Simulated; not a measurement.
**RuN: LDA, GGA and meta-GGA on one cell**

How much do pressure and electronic structure of RuN hang on the functional? The cell is held and solved under LDA, PBEsol, r²SCAN. Some runs scale the volume too.

Computed with an electronic-structure code (DFT, scalar-relativistic, functionals as named in each step, unless a step's input says otherwise).

1 further run of the same task is left out (set aside as unsound or not needed).

### Step 1. Starting point

The structure is cubic, space group Fm-3m (No. 225). The conventional cell has a = 4.305 Å, b = 4.305 Å, c = 4.305 Å, α = 90.00°, β = 90.00°, γ = 90.00°. Around Ru (site symmetry m-3m) lie 6 N at 2.15 Å. N (site symmetry m-3m) is surrounded by 6 Ru at 2.15 Å.

As a file:

```
CELL_PARAMETERS angstrom
0.00000 2.15263 2.15263
2.15263 0.00000 2.15263
2.15263 2.15263 0.00000
ATOMIC_POSITIONS crystal
Ru 0.00000 0.00000 0.00000
N 0.50000 0.50000 0.50000
```

Atoms are numbered in the order of the input: Ru1, N2.

### Step 2. LDA, LAPW

input.yaml reads:

```yaml
crystal:
  lattice:
    - [0.0, 2.1526259988, 2.1526259988]
    - [2.1526259988, 0.0, 2.1526259988]
    - [2.1526259988, 2.1526259988, 0.0]
  atoms:
    - { symbol: Ru, position: [0.0, 0.0, 0.0] }
    - { symbol: "N", position: [0.5, 0.5, 0.5] }
kpoints:
  mp_grid: { grid: [14, 14, 14] }
  band_path:
    path:
      - [0.0, 0.0, 0.0]
      - [0.5, 0.0, 0.5]
      - [0.625, 0.25, 0.625]
      - [0.375, 0.375, 0.75]
      - [0.0, 0.0, 0.0]
      - [0.5, 0.5, 0.5]
      - [0.5, 0.25, 0.75]
      - [0.5, 0.0, 0.5]
    npoints: 5
scf:
  occupations: { method: fermi_dirac, width: 0.08 }
hamiltonian:
  xc: lda
  pseudopotentials: { kind: all_electron, lapw: { basis_error: 0.0005 } }
output:
  forces: true
  stress: true
  eigenvalues: true
```

Output, cut to the lines that bear on the results:

```text
LAPW: plane waves up to 9.874 Å⁻¹, error target 5.0e-4 eV per atom; small_component_spin mean_spin; N in spheres of 0.955 Å, 7 of its electrons in bands, Dirac shells []; Ru in spheres of 1.198 Å, 34 of its electrons in bands, Dirac shells []
[...]
Pseudopotentials: kind: all_electron
Pseudopotential: Ru, LAPW, valence charge 34, Koelling and Harmon's equation, gaussian nucleus
Pseudopotential: N, LAPW, valence charge 7, Koelling and Harmon's equation, gaussian nucleus
Functional definition: SPW92
[...]
Crystal: 2 atoms, lattice volume = 19.950 Å³
Basis set: ecut = 371.44319615044765 eV, 331 PW (Γ), exchange–correlation at level 2
Bands: 25, of which v1, the nominal top of the filled ones, is band 21 counted from 1 (20 counted from 0)
Symmetry: 48 space group operations
Space group: Fm-3m (ITA 225), of the structure as read, at distance tolerance 2.7e-5 Å
k-points: 104 of 2744
[...]
SCF iter   1: F=—  HF=-124655.706867 eV  |F-HF|=—  |Δ(HF+E_count)|=         —  Δρ=1.57e-1  dr2=5.73e0  ethr=1.40e-2  ⟨swp⟩=2.0  Hψ=16404  notcnv=0
[...]
the basis was enlarged: its passes take 469.6 KiB over the memory plan, 1 of 1 planned eigensolver slots
[...]
SCF iter  11: F=-124653.423324 eV  HF=-124653.423324 eV  |F-HF|=7.86e-9  |Δ(HF+E_count)|=   5.31e-8  Δρ=4.11e-6  dr2=4.09e-9  ethr=4.29e-10  ⟨swp⟩=2.0  Hψ=7746  notcnv=0
[...]
NSCF: frozen V_eff on 36 k-points
SCF converged after 11 iterations
Free energy (F): -124653.423324 eV
[...]
E sigma→0 (E₀):  -124653.386894 eV
Entropy (-TS):   -0.072859 eV (-36.430 meV/atom)
Fermi energy:    21.506983 eV
[...]
--- Forces (eV/Å), atoms counted from 1 ---
  atom   1  Ru    -0.00000000     0.00000000     0.00000000
  atom   2  N      0.00000000    -0.00000000     0.00000000
[...]
--- Stress (GPa, compression-positive) ---
      -17.563382       0.000000       0.000000
        0.000000     -17.563382       0.000000
        0.000000       0.000000     -17.563382
  P = ⅓ Tr σ = -17.5634 GPa (-175.634 kbar)
--- Band table (eV; the first three rows and the last of 104) ---
  k-point 0: bands = ["-529.3733", "-421.9431", "-421.9431", "-421.9431", "-353.4206", "-248.7444", "-248.7444", "-248.6517", "-248.6517", "-248.6517", "-51.7044", "-21.6368", "-21.6368", "-21.6368", "4.1498", "18.3724", "18.3724", "18.3724", "18.9342", "18.9342", "18.9342", "19.3447", [...]
[...]
```

It took 47 s on 1 thread, shared host.

In short: pressure -17.56 GPa; no gap.

### Step 3. LDA, PAW

Edit input.yaml of step 2 so:

```diff
@@ -25,3 +25,3 @@
   xc: lda
-  pseudopotentials: { kind: all_electron, lapw: { basis_error: 0.0005 } }
+  pseudopotentials: { kind: paw }
 output:
@@ -30 +30,2 @@
   eigenvalues: true
+  efg: { contact_densities: true }
```

Output, cut to the lines that bear on the results:

```text
Ru: output.efg is read without spin–orbit coupling, which moves field gradients at and beside such atoms by some per cent and up to a factor of two; PAW files take it under magnetization.noncollinear and magnetization.spin_orbit
[...]
Pseudopotentials: kind: paw
Pseudopotential: Ru, paw, valence charge 16, recommended cutoff 420 eV (normal)
Pseudopotential: N, paw, valence charge 5, recommended cutoff 420 eV (normal)
Functional definition: SPW92
[...]
Crystal: 2 atoms, lattice volume = 19.950 Å³
Basis set: ecut = 420 eV, 387 PW (Γ)
Bands: 15, of which v1, the nominal top of the filled ones, is band 11 counted from 1 (10 counted from 0)
Symmetry: 48 space group operations
Space group: Fm-3m (ITA 225), of the structure as read, at distance tolerance 2.7e-5 Å
k-points: 104 of 2744
[...]
--- Forces (eV/Å), atoms counted from 1 ---
  atom   1  Ru    -0.00000000     0.00000000     0.00000000
  atom   2  N      0.00000000    -0.00000000    -0.00000000
[...]
--- Stress (GPa, compression-positive) ---
      -17.584225      -0.000000       0.000000
       -0.000000     -17.584225      -0.000000
       -0.000000      -0.000000     -17.584225
  P = ⅓ Tr σ = -17.5842 GPa (-175.842 kbar)
--- PAW observables at the nuclei: V_zz in 10²¹ V/m², potentials from the cell's mean, atoms counted from 1 ---
  atom   1  Ru V_zz =    +0.000000   η = 0.0000   by run symmetry: forbidden
            electrostatic potential = -6801.153760 V   contact ρ = 716442.197543 e/Å³
  atom   2  N  V_zz =    -0.000000   η = 0.0000   by run symmetry: forbidden
            electrostatic potential = -525.019888 V   contact ρ = 1391.530843 e/Å³
--- Band table (eV; the first three rows and the last of 104) ---
  k-point 0: bands = ["-53.3198", "-23.2456", "-23.2456", "-23.2456", "2.5598", "16.7865", "16.7865", "16.7865", "17.3496", "17.3496", "17.3496", "17.7588", "17.7588", "23.9932", "32.1898"]
[...]
```

Wall time 5.8 s (1 thread, shared host).

This run gives: pressure -17.58 GPa; no gap.

### Step 4. LDA, LAPW, volume × 1.04

input.yaml reads:

```yaml
crystal:
  lattice:
    - [0.0, 2.1809532736, 2.1809532736]
    - [2.1809532736, 0.0, 2.1809532736]
    - [2.1809532736, 2.1809532736, 0.0]
  atoms:
    - { symbol: Ru, position: [0.0, 0.0, 0.0] }
    - { symbol: "N", position: [0.5, 0.5, 0.5] }
kpoints:
  mp_grid: { grid: [14, 14, 14] }
scf:
  occupations: { method: fermi_dirac, width: 0.08 }
hamiltonian:
  xc: lda
  pseudopotentials: { kind: all_electron, lapw: { basis_error: 0.0005 } }
output:
  forces: true
  stress: true
  eigenvalues: true
```

Output, cut to the lines that bear on the results:

```text
LAPW: plane waves up to 9.745 Å⁻¹, error target 5.0e-4 eV per atom; small_component_spin mean_spin; N in spheres of 0.968 Å, 7 of its electrons in bands, Dirac shells []; Ru in spheres of 1.213 Å, 32 of its electrons in bands, Dirac shells []
[...]
Pseudopotentials: kind: all_electron
Pseudopotential: Ru, LAPW, valence charge 32, Koelling and Harmon's equation, gaussian nucleus
Pseudopotential: N, LAPW, valence charge 7, Koelling and Harmon's equation, gaussian nucleus
Functional definition: SPW92
[...]
Crystal: 2 atoms, lattice volume = 20.748 Å³
Basis set: ecut = 361.8294080149133 eV, 331 PW (Γ), exchange–correlation at level 2
Bands: 24, of which v1, the nominal top of the filled ones, is band 20 counted from 1 (19 counted from 0)
Symmetry: 48 space group operations
Space group: Fm-3m (ITA 225), of the structure as read, at distance tolerance 2.7e-5 Å
k-points: 104 of 2744
[...]
the basis was enlarged: its passes take 469.6 KiB over the memory plan, 1 of 1 planned eigensolver slots
[...]
SCF iter  11: F=-124653.310457 eV  HF=-124653.310457 eV  |F-HF|=1.62e-9  |Δ(HF+E_count)|=   7.71e-8  Δρ=1.73e-6  dr2=7.06e-10  ethr=6.27e-10  ⟨swp⟩=2.0  Hψ=7435  notcnv=0
[...]
SCF converged after 11 iterations
Free energy (F): -124653.310457 eV
[...]
E sigma→0 (E₀):  -124653.272574 eV
Entropy (-TS):   -0.075765 eV (-37.882 meV/atom)
Fermi energy:    20.435862 eV
[...]
--- Forces (eV/Å), atoms counted from 1 ---
  atom   1  Ru    -0.00000000    -0.00000000     0.00000000
  atom   2  N      0.00000000    -0.00000000     0.00000000
[...]
--- Stress (GPa, compression-positive) ---
      -27.359334       0.000000       0.000000
        0.000000     -27.359334      -0.000000
        0.000000      -0.000000     -27.359334
  P = ⅓ Tr σ = -27.3593 GPa (-273.593 kbar)
--- Band table (eV; the first three rows and the last of 104) ---
[... band rows left out ...]
[...]
```

Run time: 41 s. Hardware: 1 thread, shared host.

Result: pressure -27.36 GPa; no gap.

### Step 5. LDA, PAW, volume × 1.04

Edit input.yaml of step 4 so:

```diff
@@ -14,3 +14,3 @@
   xc: lda
-  pseudopotentials: { kind: all_electron, lapw: { basis_error: 0.0005 } }
+  pseudopotentials: { kind: paw }
 output:
@@ -19 +19,2 @@
   eigenvalues: true
+  efg: { contact_densities: true }
```

Output, cut to the lines that bear on the results:

```text
Ru: output.efg is read without spin–orbit coupling, which moves field gradients at and beside such atoms by some per cent and up to a factor of two; PAW files take it under magnetization.noncollinear and magnetization.spin_orbit
[...]
Pseudopotentials: kind: paw
Pseudopotential: Ru, paw, valence charge 16, recommended cutoff 420 eV (normal)
Pseudopotential: N, paw, valence charge 5, recommended cutoff 420 eV (normal)
Functional definition: SPW92
[...]
Crystal: 2 atoms, lattice volume = 20.748 Å³
Basis set: ecut = 420 eV, 411 PW (Γ)
Bands: 15, of which v1, the nominal top of the filled ones, is band 11 counted from 1 (10 counted from 0)
Symmetry: 48 space group operations
Space group: Fm-3m (ITA 225), of the structure as read, at distance tolerance 2.7e-5 Å
k-points: 104 of 2744
[...]
--- Forces (eV/Å), atoms counted from 1 ---
  atom   1  Ru    -0.00000000     0.00000000    -0.00000000
  atom   2  N      0.00000000    -0.00000000    -0.00000000
[...]
--- Stress (GPa, compression-positive) ---
      -27.369452       0.000000       0.000000
        0.000000     -27.369452       0.000000
        0.000000      -0.000000     -27.369452
  P = ⅓ Tr σ = -27.3695 GPa (-273.695 kbar)
--- PAW observables at the nuclei: V_zz in 10²¹ V/m², potentials from the cell's mean, atoms counted from 1 ---
  atom   1  Ru V_zz =    +0.000000   η = 0.0000   by run symmetry: forbidden
            electrostatic potential = -6800.084208 V   contact ρ = 716440.252962 e/Å³
  atom   2  N  V_zz =    +0.000000   η = 0.0000   by run symmetry: forbidden
            electrostatic potential = -523.974363 V   contact ρ = 1391.864055 e/Å³
--- Band table (eV; the first three rows and the last of 104) ---
  k-point 0: bands = ["-54.2402", "-24.1748", "-24.1748", "-24.1748", "1.9239", "15.9761", "15.9761", "15.9761", "16.4986", "16.4986", "16.4986", "16.8751", "16.8751", "22.6871", "31.2608"]
[...]
```

Run time: 4.8 s. Hardware: 1 thread, shared host.

This run gives: pressure -27.37 GPa; no gap.

### Step 6. PBEsol, LAPW

input.yaml reads:

```yaml
crystal:
  lattice:
    - [0.0, 2.1526259988, 2.1526259988]
    - [2.1526259988, 0.0, 2.1526259988]
    - [2.1526259988, 2.1526259988, 0.0]
  atoms:
    - { symbol: Ru, position: [0.0, 0.0, 0.0] }
    - { symbol: "N", position: [0.5, 0.5, 0.5] }
kpoints:
  mp_grid: { grid: [14, 14, 14] }
  band_path:
    path:
      - [0.0, 0.0, 0.0]
      - [0.5, 0.0, 0.5]
      - [0.625, 0.25, 0.625]
      - [0.375, 0.375, 0.75]
      - [0.0, 0.0, 0.0]
      - [0.5, 0.5, 0.5]
      - [0.5, 0.25, 0.75]
      - [0.5, 0.0, 0.5]
    npoints: 5
scf:
  occupations: { method: fermi_dirac, width: 0.08 }
hamiltonian:
  xc: pbesol
  pseudopotentials: { kind: all_electron, lapw: { basis_error: 0.0005 } }
output:
  forces: true
  stress: true
  eigenvalues: true
```

Output, cut to the lines that bear on the results:

```text
LAPW: plane waves up to 9.877 Å⁻¹, error target 5.0e-4 eV per atom; small_component_spin mean_spin; N in spheres of 0.954 Å, 7 of its electrons in bands, Dirac shells []; Ru in spheres of 1.198 Å, 34 of its electrons in bands, Dirac shells []
[...]
Pseudopotentials: kind: all_electron
Pseudopotential: Ru, LAPW, valence charge 34, Koelling and Harmon's equation, gaussian nucleus
Pseudopotential: N, LAPW, valence charge 7, Koelling and Harmon's equation, gaussian nucleus
Functional definition: PBEsol
[...]
Crystal: 2 atoms, lattice volume = 19.950 Å³
Basis set: ecut = 371.6955560801125 eV, 331 PW (Γ), exchange–correlation at level 2
Bands: 25, of which v1, the nominal top of the filled ones, is band 21 counted from 1 (20 counted from 0)
Symmetry: 48 space group operations
Space group: Fm-3m (ITA 225), of the structure as read, at distance tolerance 2.7e-5 Å
k-points: 104 of 2744
[...]
the basis was enlarged: its passes take 588.9 KiB over the memory plan, 1 of 1 planned eigensolver slots
[...]
SCF iter  11: F=-124716.065719 eV  HF=-124716.065719 eV  |F-HF|=1.19e-8  |Δ(HF+E_count)|=   5.60e-8  Δρ=5.10e-6  dr2=6.27e-9  ethr=4.66e-10  ⟨swp⟩=2.0  Hψ=7746  notcnv=0
[...]
NSCF: frozen V_eff on 36 k-points
SCF converged after 11 iterations
Free energy (F): -124716.065719 eV
[...]
E sigma→0 (E₀):  -124716.029345 eV
Entropy (-TS):   -0.072749 eV (-36.374 meV/atom)
Fermi energy:    21.684192 eV
[...]
--- Forces (eV/Å), atoms counted from 1 ---
  atom   1  Ru    -0.00000000     0.00000000     0.00000000
  atom   2  N      0.00000000    -0.00000000    -0.00000000
[...]
--- Stress (GPa, compression-positive) ---
      -11.057668       0.000000       0.000000
        0.000000     -11.057668      -0.000000
        0.000000      -0.000000     -11.057668
  P = ⅓ Tr σ = -11.0577 GPa (-110.577 kbar)
--- Band table (eV; the first three rows and the last of 104) ---
[... band rows left out ...]
[...]
```

It took 47 s on 1 thread, shared host.

Result: pressure -11.06 GPa; no gap.

### Step 7. PBEsol, PAW

Edit input.yaml of step 6 so:

```diff
@@ -25,3 +25,3 @@
   xc: pbesol
-  pseudopotentials: { kind: all_electron, lapw: { basis_error: 0.0005 } }
+  pseudopotentials: { kind: paw }
 output:
@@ -30 +30,2 @@
   eigenvalues: true
+  efg: { contact_densities: true }
```

Output, cut to the lines that bear on the results:

```text
Ru: output.efg is read without spin–orbit coupling, which moves field gradients at and beside such atoms by some per cent and up to a factor of two; PAW files take it under magnetization.noncollinear and magnetization.spin_orbit
[...]
Pseudopotentials: kind: paw
Pseudopotential: Ru, paw, valence charge 16, recommended cutoff 420 eV (normal)
Pseudopotential: N, paw, valence charge 5, recommended cutoff 420 eV (normal)
Functional definition: PBEsol
[...]
Crystal: 2 atoms, lattice volume = 19.950 Å³
Basis set: ecut = 420 eV, 387 PW (Γ), exchange–correlation on 48×48×48 points (8 copies of the dense FFT grid, shifted against one another)
Bands: 15, of which v1, the nominal top of the filled ones, is band 11 counted from 1 (10 counted from 0)
Symmetry: 48 space group operations
Space group: Fm-3m (ITA 225), of the structure as read, at distance tolerance 2.7e-5 Å
k-points: 104 of 2744
[...]
--- Forces (eV/Å), atoms counted from 1 ---
  atom   1  Ru    -0.00000000     0.00000000    -0.00000000
  atom   2  N      0.00000000    -0.00000000    -0.00000000
[...]
--- Stress (GPa, compression-positive) ---
      -10.985001      -0.000000      -0.000000
       -0.000000     -10.985001       0.000000
        0.000000      -0.000000     -10.985001
  P = ⅓ Tr σ = -10.9850 GPa (-109.850 kbar)
--- PAW observables at the nuclei: V_zz in 10²¹ V/m², potentials from the cell's mean, atoms counted from 1 ---
  atom   1  Ru V_zz =    -0.000000   η = 0.0000   by run symmetry: forbidden
            electrostatic potential = -6801.058449 V   contact ρ = 718336.809533 e/Å³
  atom   2  N  V_zz =    +0.000000   η = 0.0000   by run symmetry: forbidden
            electrostatic potential = -524.777232 V   contact ρ = 1405.181127 e/Å³
--- Band table (eV; the first three rows and the last of 104) ---
  k-point 0: bands = ["-53.1970", "-23.0928", "-23.0928", "-23.0928", "2.6015", "16.9626", "16.9626", "16.9626", "17.5427", "17.5427", "17.5427", "17.9652", "17.9652", "24.0896", "32.3030"]
[...]
```

It took 6.2 s on 1 thread, shared host.

In short: pressure -10.99 GPa; no gap.

### Step 8. PBEsol, LAPW, volume × 0.96

input.yaml reads:

```yaml
crystal:
  lattice:
    - [0.0, 2.1235328919, 2.1235328919]
    - [2.1235328919, 0.0, 2.1235328919]
    - [2.1235328919, 2.1235328919, 0.0]
  atoms:
    - { symbol: Ru, position: [0.0, 0.0, 0.0] }
    - { symbol: "N", position: [0.5, 0.5, 0.5] }
kpoints:
  mp_grid: { grid: [14, 14, 14] }
scf:
  occupations: { method: fermi_dirac, width: 0.08 }
hamiltonian:
  xc: pbesol
  pseudopotentials: { kind: all_electron, lapw: { basis_error: 0.0005 } }
output:
  forces: true
  stress: true
  eigenvalues: true
```

Output, cut to the lines that bear on the results:

```text
LAPW: plane waves up to 10.012 Å⁻¹, error target 5.0e-4 eV per atom; small_component_spin mean_spin; N in spheres of 0.941 Å, 7 of its electrons in bands, Dirac shells []; Ru in spheres of 1.183 Å, 34 of its electrons in bands, Dirac shells []
[...]
Pseudopotentials: kind: all_electron
Pseudopotential: Ru, LAPW, valence charge 34, Koelling and Harmon's equation, gaussian nucleus
Pseudopotential: N, LAPW, valence charge 7, Koelling and Harmon's equation, gaussian nucleus
Functional definition: PBEsol
[...]
Crystal: 2 atoms, lattice volume = 19.152 Å³
Basis set: ecut = 381.9094882724705 eV, 331 PW (Γ), exchange–correlation at level 2
Bands: 25, of which v1, the nominal top of the filled ones, is band 21 counted from 1 (20 counted from 0)
Symmetry: 48 space group operations
Space group: Fm-3m (ITA 225), of the structure as read, at distance tolerance 2.7e-5 Å
k-points: 104 of 2744
[...]
the basis was enlarged: its passes take 588.9 KiB over the memory plan, 1 of 1 planned eigensolver slots
[...]
SCF iter  11: F=-124716.090038 eV  HF=-124716.090038 eV  |F-HF|=1.16e-8  |Δ(HF+E_count)|=   5.52e-8  Δρ=5.22e-6  dr2=6.09e-9  ethr=4.38e-10  ⟨swp⟩=2.0  Hψ=7745  notcnv=0
[...]
SCF converged after 11 iterations
Free energy (F): -124716.090038 eV
[...]
E sigma→0 (E₀):  -124716.055161 eV
Entropy (-TS):   -0.069756 eV (-34.878 meV/atom)
Fermi energy:    22.840188 eV
[...]
--- Forces (eV/Å), atoms counted from 1 ---
  atom   1  Ru    -0.00000000    -0.00000000     0.00000000
  atom   2  N      0.00000000    -0.00000000    -0.00000000
[...]
--- Stress (GPa, compression-positive) ---
        1.798624      -0.000000       0.000000
       -0.000000       1.798624       0.000000
        0.000000       0.000000       1.798624
  P = ⅓ Tr σ = 1.7986 GPa (17.986 kbar)
--- Band table (eV; the first three rows and the last of 104) ---
[... band rows left out ...]
[...]
```

Run time: 43 s. Hardware: 1 thread, shared host.

In short: pressure 1.80 GPa; no gap.

### Step 9. PBEsol, PAW, volume × 0.96

Edit input.yaml of step 8 so:

```diff
@@ -14,3 +14,3 @@
   xc: pbesol
-  pseudopotentials: { kind: all_electron, lapw: { basis_error: 0.0005 } }
+  pseudopotentials: { kind: paw }
 output:
@@ -19 +19,2 @@
   eigenvalues: true
+  efg: { contact_densities: true }
```

Output, cut to the lines that bear on the results:

```text
Ru: output.efg is read without spin–orbit coupling, which moves field gradients at and beside such atoms by some per cent and up to a factor of two; PAW files take it under magnetization.noncollinear and magnetization.spin_orbit
[...]
Pseudopotentials: kind: paw
Pseudopotential: Ru, paw, valence charge 16, recommended cutoff 420 eV (normal)
Pseudopotential: N, paw, valence charge 5, recommended cutoff 420 eV (normal)
Functional definition: PBEsol
[...]
Crystal: 2 atoms, lattice volume = 19.152 Å³
Basis set: ecut = 420 eV, 339 PW (Γ), exchange–correlation on 48×48×48 points (8 copies of the dense FFT grid, shifted against one another)
Bands: 15, of which v1, the nominal top of the filled ones, is band 11 counted from 1 (10 counted from 0)
Symmetry: 48 space group operations
Space group: Fm-3m (ITA 225), of the structure as read, at distance tolerance 2.7e-5 Å
k-points: 104 of 2744
[...]
--- Forces (eV/Å), atoms counted from 1 ---
  atom   1  Ru    -0.00000000     0.00000000    -0.00000000
  atom   2  N      0.00000000    -0.00000000     0.00000000
[...]
--- Stress (GPa, compression-positive) ---
        1.870996       0.000000       0.000000
       -0.000000       1.870996       0.000000
       -0.000000       0.000000       1.870996
  P = ⅓ Tr σ = 1.8710 GPa (18.710 kbar)
--- PAW observables at the nuclei: V_zz in 10²¹ V/m², potentials from the cell's mean, atoms counted from 1 ---
  atom   1  Ru V_zz =    +0.000000   η = 0.0000   by run symmetry: forbidden
            electrostatic potential = -6802.215511 V   contact ρ = 718338.981284 e/Å³
  atom   2  N  V_zz =    +0.000000   η = 0.0000   by run symmetry: forbidden
            electrostatic potential = -525.906508 V   contact ρ = 1404.863595 e/Å³
--- Band table (eV; the first three rows and the last of 104) ---
  k-point 0: bands = ["-52.2070", "-22.0910", "-22.0910", "-22.0910", "3.2919", "17.8314", "17.8314", "17.8314", "18.4594", "18.4594", "18.4594", "18.9148", "18.9148", "25.4979", "33.2959"]
[...]
```

It took 5 s on 1 thread, shared host.

In short: pressure 1.87 GPa; no gap.

[end of part 1 of 2]
